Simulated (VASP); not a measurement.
The system is SnF3.

```xyz
4
Lattice="4.7962 0.0000 0.0000 0.0000 4.7962 0.0000 0.0000 0.0000 2.8639" Properties=species:S:1:pos:R:3 pbc="T T T"
Sn    2.3981    2.3981    0.0000
F     0.0000    2.3981    1.4319
F     2.3981    0.0000    1.4319
F     0.0000    0.0000    1.4319
```

The cell was built by a generator and needn't be a form met in nature.

| Property | Result |
| --- | --- |
| Program | VASP 6.6.1 |
| Task | relaxation of cell and atoms |
| Functional | PBE |
| Potentials or basis | VASP PAW PBE potentials, release 64 (Sn_d, F) |
| Cutoff | 520 eV |
| k mesh | 4 × 4 × 7 |
| Occupations | gaussian, width 0.15 eV |
| Spin | no spin polarisation |

At the start: pressure -7.7 GPa; volume 16.47 Å³/atom.

How do energy, volume and symmetry change on relaxing?

Over 7 steps the energy falls by 214.4 meV/atom and the volume is 14.41 Å³/atom (-12.5 %); space group P4/mmm (No. 123, to 0.05 Å).

The path:
| step | energy change (eV) | largest force (eV/Å) | pressure (GPa) | volume (Å³) |
| --- | --- | --- | --- | --- |
| 1 | 0.0000 | 0.0000 | -7.71 | 65.88 |
| 2 | -0.7331 | 0.0000 | -2.38 | 58.37 |
| 3 | -0.8174 | 0.0000 | 1.68 | 55.54 |
| 4 | -0.8171 | 0.0000 | 3.17 | 55.08 |
| 5 | -0.8178 | 0.0000 | 2.53 | 55.29 |
| 6 | -0.8521 | 0.0000 | 0.61 | 56.90 |
| 7 | -0.8577 | 0.0000 | -0.17 | 57.62 |

Final structure:
```
Sn F
1.0
     4.30668    0.00000    0.00000
     0.00000    4.30668    0.00000
     0.00000    0.00000    3.10663
Sn F
1 3
Direct
  0.50000 0.50000 0.00000
  0.00000 0.50000 0.50000
  0.50000 0.00000 0.50000
  0.00000 0.00000 0.50000
```

Caveat: an odd number of electrons without spin polarisation forces a metal; a magnetic or distorted state may lie lower.

Run time: the PBE cell relaxation behind this (4 atoms in its input) took 39 s of wall time on one MPI rank of AMD EPYC 9R45 (Zen 5). The command was `mpirun -np 1 vasp_std > vasp.out`. The host was shared, so the time is rough.
